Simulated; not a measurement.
Level of theory: DFT PBE, scalar-relativistic, plane waves, PAW. Settings: cutoff 420 eV, Γ-centred meshes spaced at most about 0.3 Å⁻¹, and about 0.25 Å⁻¹ or finer for metals (2π included), Gaussian smearing. No spin polarisation.

These are static total energies at zero pressure.

Two relaxed structures of Hf3AlN4:

A. Space group P4/mmm (No. 123), tetragonal, a = 3.171 Å, c = 8.874 Å. Hf on a site of symmetry 4mm is surrounded by 6 N at 2.22–2.25 Å, 4 Al at 3.15 Å and 8 Hf at 3.15–3.17 Å; around Hf on a site of symmetry 4/mmm lie 4 N at 2.24 Å, 2 N at 2.42 Å and 12 Hf at 3.15–3.17 Å; Al is surrounded by 2 N at 2.02 Å, 4 N at 2.24 Å, 8 Hf at 3.15 Å and 4 Al at 3.17 Å; N on a site of symmetry 4/mmm is surrounded by 2 Hf at 2.22 Å and 4 Al at 2.24 Å; N on a site of symmetry 4mm is surrounded by 1 Al at 2.02 Å, 4 Hf at 2.25 Å and 1 Hf at 2.42 Å; 1 more site not described.

B. Space group Cmmm (No. 65), orthorhombic, a = 6.357 Å, b = 8.929 Å, c = 3.118 Å. Hf on a site of symmetry mmm has 6 N at 2.34–2.35 Å, 10 Hf at 3.12–3.15 Å and 2 Al at 3.18 Å; around Hf on a site of symmetry 2/m lie 6 N at 2.23–2.24 Å, 8 Hf at 3.12–3.18 Å and 4 Al at 3.15 Å; around Al lie 6 N at 2.12 Å, 2 Al at 3.12 Å and 10 Hf at 3.15–3.18 Å; N on a site of symmetry m2m has 1 Al at 2.12 Å and 5 Hf at 2.23–2.35 Å; N on a site of symmetry 2mm is surrounded by 2 Al at 2.12 Å and 4 Hf at 2.24–2.34 Å.

Question: Which would you expect to be lower, and how large is the difference?

Answer: A is lower, by 29 meV/atom. A has Hf and Al ordered on rock salt sites, space group P4/mmm (No. 123), 11.2 Å³/atom and no gap on its mesh; B has Hf and Al ordered on rock salt sites, space group Cmmm (No. 65), 11.1 Å³/atom and no gap. Counting N atoms around Al and Hf (those within 1.25 times the shortest such distance or 1.15 times the sum of covalent radii; a plus sign parts nearer from farther groups), A has Hf 6, Al 2+4 and B has Hf 6, Al 6. Both come from invented guesses.

For metals, differences of a few meV/atom aren't resolved. Spin–orbit coupling, which can matter for Hf, is left out. A magnetic state wasn't ruled out in cells without spin, among them P4/mmm, Cmmm. Cells relaxed within their symmetry can be saddle points.
